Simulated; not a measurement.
# Kick test of a cell of Tb₅O

It was reached by relaxing an invented guess, and it needn't be the stable form of this composition.

All numbers below come from DFT PBE, scalar-relativistic, plane waves, PAW, and for the lanthanide a 4f-in-core norm-conserving potential. Settings: cutoff 690 eV, Γ-centred mesh 6×6×10 on the computed 6-atom cell, Gaussian smearing of 0.10 eV; no spin polarisation.

The cell below (6 atoms, space group Cmmm (No. 65)) is relaxed within its symmetry.

```cif
data_structure
_symmetry_space_group_name_H-M 'P 1'
_symmetry_Int_Tables_number 1
_cell_length_a 8.5583
_cell_length_b 8.5583
_cell_length_c 3.3668
_cell_angle_alpha 90.000
_cell_angle_beta 90.000
_cell_angle_gamma 137.843
_cell_volume 165.51
loop_
_atom_site_label
_atom_site_type_symbol
_atom_site_fract_x
_atom_site_fract_y
_atom_site_fract_z
_atom_site_occupancy
Tb1 Tb 0.10285 0.89715 0.50000 1
Tb2 Tb 0.69742 0.30258 0.00000 1
Tb3 Tb 0.89715 0.10285 0.50000 1
Tb4 Tb 0.30258 0.69742 0.00000 1
Tb5 Tb 0.50000 0.50000 0.50000 1
O1 O 0.00000 0.00000 0.00000 1
```

For the test a repeat of it with 12 atoms (edges 6.16, 6.73, 8.56 Å) was strained at random (σ = 1.5 % a component), the atoms were moved at random (σ = 0.15 Å), and all was relaxed again on a coarse 4×4×4 mesh (in the run’s order of axes) with 0.20 eV smearing, with no symmetry imposed.

Q: What happens?

A: It doesn't return. The energy falls by 257 meV/atom on that mesh, the volume changes by 2.5 %, and the end has space group Cc (No. 9) at a loose tolerance. Relaxed again on a 6×6×6 mesh with 0.10 eV smearing, the new structure lies 255 meV/atom below the first (mesh in the axes of the run's cell; the cell below is made exact in the group named). Space group Cc (No. 9), monoclinic, a = 16.735 Å, b = 5.764 Å, c = 7.207 Å, β = 102.4°. Tb on its first site is surrounded by 1 O at 2.28 Å, 1 Tb at 3.32 Å and 11 Tb at 3.53–3.82 Å; Tb on its second site has 10 Tb at 3.34–3.67 Å and 2 Tb at 3.97–3.98 Å; around Tb on its third site lie 2 O at 2.20 Å and 14 Tb at 3.60–3.98 Å; around O lie 4 Tb at 2.20–2.28 Å, 1 Tb at 3.54 Å, 2 O at 3.76 Å and 1 Tb at 3.79 Å; 2 more sites not described.

```
CELL_PARAMETERS angstrom
8.36735 -2.88200 0.00000
8.36735 2.88200 0.00000
-1.55209 0.00000 7.03820
ATOMIC_POSITIONS crystal
Tb 0.11942 0.11157 0.18246
Tb 0.11157 0.11942 0.68246
Tb 0.69710 0.68731 0.97170
Tb 0.68731 0.69710 0.47170
Tb 0.90882 0.90945 0.32944
Tb 0.90945 0.90882 0.82944
Tb 0.31582 0.28716 0.02510
Tb 0.28716 0.31582 0.52510
Tb 0.48534 0.51982 0.12681
Tb 0.51982 0.48534 0.62681
O 0.07288 0.88587 0.11468
O 0.88587 0.07288 0.61468
```

The lanthanide is trivalent by construction, without f bands, f moments or other valences.

Wall-clock times, where recorded: PBE single point (12 atoms), 14 s on 4 threads; PBE cell relaxation (3 runs, 6 to 12 atoms), 3.8 to 7.7 min each on 1 to 4 threads. They ran on Intel Xeon Platinum 8375C (Ice Lake). Launch command of the longest: `dft run input.yaml --threads 4 --pin off --max-ram 11264MiB --backend cpu --events-out ev --progress --plain --runs-dir out`. The times give a sense of scale, and aren't a controlled comparison. The hosts were shared with other jobs. The program was a development build.
